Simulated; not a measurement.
The calculation used an electronic-structure code, DFT PBE, scalar-relativistic, plane waves, PAW. All cells share a 420 eV cutoff and Γ-centred k meshes spaced about 0.3 Å⁻¹ or finer (0.25 for metals, 2π included). No spin polarisation.

Temperature and zero-point effects are left out.

Compare these two cells of Zr₄B₂S, each relaxed at this level.

1.

```cif
data_structure
_symmetry_space_group_name_H-M 'P2/m'
_symmetry_Int_Tables_number 10
_cell_length_a 6.0411
_cell_length_b 3.5081
_cell_length_c 6.1838
_cell_angle_alpha 90.000
_cell_angle_beta 108.729
_cell_angle_gamma 90.000
_cell_volume 124.11
loop_
_atom_site_label
_atom_site_type_symbol
_atom_site_symmetry_multiplicity
_atom_site_Wyckoff_symbol
_atom_site_fract_x
_atom_site_fract_y
_atom_site_fract_z
_atom_site_occupancy
Zr1 Zr 2 n 0.26113 0.50000 0.27947 1
Zr2 Zr 2 m 0.75874 0.00000 0.27683 1
B1 B 1 g 0.50000 0.00000 0.50000 1
B2 B 1 f 0.00000 0.50000 0.50000 1
S1 S 1 a 0.00000 0.00000 0.00000 1
```

2.

```cif
data_structure
_symmetry_space_group_name_H-M 'Pm'
_symmetry_Int_Tables_number 6
_cell_length_a 6.0012
_cell_length_b 3.4742
_cell_length_c 6.4682
_cell_angle_alpha 90.000
_cell_angle_beta 108.345
_cell_angle_gamma 90.000
_cell_volume 128.00
loop_
_atom_site_label
_atom_site_type_symbol
_atom_site_symmetry_multiplicity
_atom_site_Wyckoff_symbol
_atom_site_fract_x
_atom_site_fract_y
_atom_site_fract_z
_atom_site_occupancy
Zr1 Zr 1 a 0.40380 0.00000 0.21192 1
Zr2 Zr 1 b 0.90504 0.50000 0.21209 1
Zr3 Zr 1 a 0.59190 0.00000 0.79113 1
Zr4 Zr 1 b 0.09744 0.50000 0.79522 1
B1 B 1 a 0.99644 0.00000 0.99984 1
B2 B 1 b 0.49991 0.50000 0.99656 1
S1 S 1 b 0.67549 0.50000 0.50325 1
```

Question: Which is lower in energy, and by how much?

Answer: Cell 1 is lower, by 102 meV/atom. Cell 1 has space group P2/m (No. 10), 17.7 Å³/atom and no gap on its mesh; cell 2 has space group Pm (No. 6), 18.3 Å³/atom and no gap. The denser one is the lower, and pressure would at first widen the difference. In cell 1, around Zr on its first site lie 3 B at 2.39–2.40 Å and 2 S at 2.61 Å; B on its first site has 6 Zr at 2.39–2.40 Å; around S lie 6 Zr at 2.58–2.61 Å; 2 more sites not described. In cell 2, around Zr on its first site lie 3 B at 2.40–2.41 Å and 2 S at 2.70 Å; B on its first site has 6 Zr at 2.38–2.40 Å; S is surrounded by 6 Zr at 2.64–2.71 Å; 4 more sites not described. Both come from trial cells of a structure search.

Trial moments fell under 0.15 μB along the way in P2/m and Pm; another start might hold them. With atoms moved at random, cell 1 came back. Cell 2 had no clear such test and can be a saddle point.

Wall-clock times, where recorded: PBE single point (2 runs, 7 atoms), 1.8 to 3.1 min each on one thread; PBE cell relaxation (2 runs, 7 atoms), 11 to 14 min each on one thread; PBE phonon run, 29 min on 3 threads. They ran on Intel Xeon at 2.5 GHz (Skylake/Cascade Lake). Launch command of the longest: `dft run input.yaml --threads 3 --pin off --max-ram 7680MiB --backend cpu --events-out ev --progress --plain --runs-dir out`. The times give a sense of scale, and aren't a controlled comparison. The hosts were shared, and the program was a development build.
